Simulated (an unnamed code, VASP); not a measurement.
# Two plane-wave programs on CdSe

```xyz
12
Lattice="4.3813 0.0000 0.0000 0.0000 6.1961 0.0000 0.0000 0.0000 24.9533" Properties=species:S:1:pos:R:3 pbc="T T T"
Cd    0.0000    0.3370    7.5349
Cd    2.1907    2.9979    9.0441
Cd    0.0000   -0.0819   11.4672
Cd    2.1907    3.0162   13.4861
Cd    0.0000   -0.1001   15.9093
Cd    2.1907    3.4351   17.4185
Se    2.1907    1.5662    6.8111
Se    0.0000    4.5484    9.2557
Se    2.1907    1.4755   11.3126
Se    0.0000    4.5736   13.6407
Se    2.1907    1.4504   15.6977
Se    0.0000    4.6643   18.1422
```

Alike in both runs: functional PBE; k mesh 6 × 4 × 1; occupations gaussian, width 0.03 eV; no spin polarisation.

The unnamed code relaxed the structure, and its values are those at the end. VASP's run is a single point on that final structure, the one shown.

|  | VASP | unnamed code |
| --- | --- | --- |
| version | VASP 6.6.1 | unnamed code |
| potentials or method | VASP PAW PBE potentials, release 64 (Cd, Se) | scalar-relativistic, plane waves, PAW |
| plane-wave cutoff (eV) | 520 | 600 |
| valence electrons in the cell | 108 | 216 |

The unnamed code gave:

* gap on the k mesh at the Fermi level (eV): 1.12
* least direct gap on the mesh (eV): 1.12
* rms of the force components (eV/Å): 0.001

Problem. Which values does VASP return?

Solution. gap on the k mesh at the Fermi level (eV): 1.12; least direct gap on the mesh (eV): 1.12; rms of the force components (eV/Å): 0.011.

The two sets of potentials don't hold the same shells in valence. The unnamed code warned: «xc_potential_rough_in_thin_density».

Cost of the runs:

- unnamed code: 291 s of wall time on 4 threads of an Intel Xeon Platinum 8259CL (Skylake/Cascade Lake), started by `dft run input.yaml --threads 4 --pin off --max-ram 10240MiB --backend cpu --events-out ev --progress --plain --runs-dir out`.

Each run was timed once on a host shared with other jobs, which can slow it. The unnamed code's time covers its whole relaxation, of 8 steps. The unnamed code was a development build. These times show the scale of the cost.
